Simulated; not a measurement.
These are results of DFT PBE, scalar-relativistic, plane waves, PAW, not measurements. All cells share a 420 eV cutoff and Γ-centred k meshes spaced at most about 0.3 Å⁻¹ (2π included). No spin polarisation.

Temperature and zero-point effects are left out.

Two relaxed structures of SiGe3C4:

1.

Space group P3m1 (No. 156). a = 3.209 Å, b = 3.209 Å, c = 10.563 Å, α = 90.00°, β = 90.00°, γ = 120.00°
```tsv
atom	site	symmetry	x	y	z
Si	1a	3m.	0.0000	0.0000	0.7534
Ge	1c	3m.	0.6667	0.3333	0.9987
Ge	1c	3m.	0.6667	0.3333	0.5061
Ge	1a	3m.	0.0000	0.0000	0.2522
C	1c	3m.	0.6667	0.3333	0.1879
C	1c	3m.	0.6667	0.3333	0.6969
C	1a	3m.	0.0000	0.0000	0.4415
C	1a	3m.	0.0000	0.0000	0.9333
```

2.

Space group I-42m (No. 121). a = 4.550 Å, b = 4.550 Å, c = 9.094 Å, α = 90.00°, β = 90.00°, γ = 90.00°
| atom | site | symmetry | x | y | z |
| --- | --- | --- | --- | --- | --- |
| Si | 2b | -42m | 0.5000 | 0.5000 | 0.0000 |
| Ge | 4d | -4.. | 0.0000 | 0.5000 | 0.2500 |
| Ge | 2a | -42m | 0.0000 | 0.0000 | 0.0000 |
| C | 8i | ..m | 0.7407 | 0.2593 | 0.1214 |

Question: Which form is favoured at zero pressure, and by what margin per atom?

Answer: Cell 2 is lower, by 16 meV/atom. Cell 1 has Si and Ge ordered on wurtzite sites, space group P3m1 (No. 156), 11.8 Å³/atom and a gap of 2.23 eV on its mesh; cell 2 has Si and Ge ordered on zinc blende sites, space group I-42m (No. 121), 11.8 Å³/atom and a gap of 1.67 eV. Even the lower one lies +0.28 eV/atom against the reference forms of the elements (uncorrected), so neither is stable at this level. In cell 1, around Si lie 4 C at 1.90–1.95 Å; Ge on its first site has 4 C at 1.98–2.00 Å; C on its first site has 4 Ge at 1.97–2.00 Å; 5 more sites not described. In cell 2, around Si lie 4 C at 1.90 Å; around Ge on a site of symmetry -4 lie 4 C at 1.99 Å; C is surrounded by 1 Si at 1.90 Å and 3 Ge at 1.99–2.00 Å; 1 more site not described. Both come from invented guesses.

Kohn–Sham gaps at this level usually fall short of measured ones. Cells relaxed within their symmetry can be saddle points.
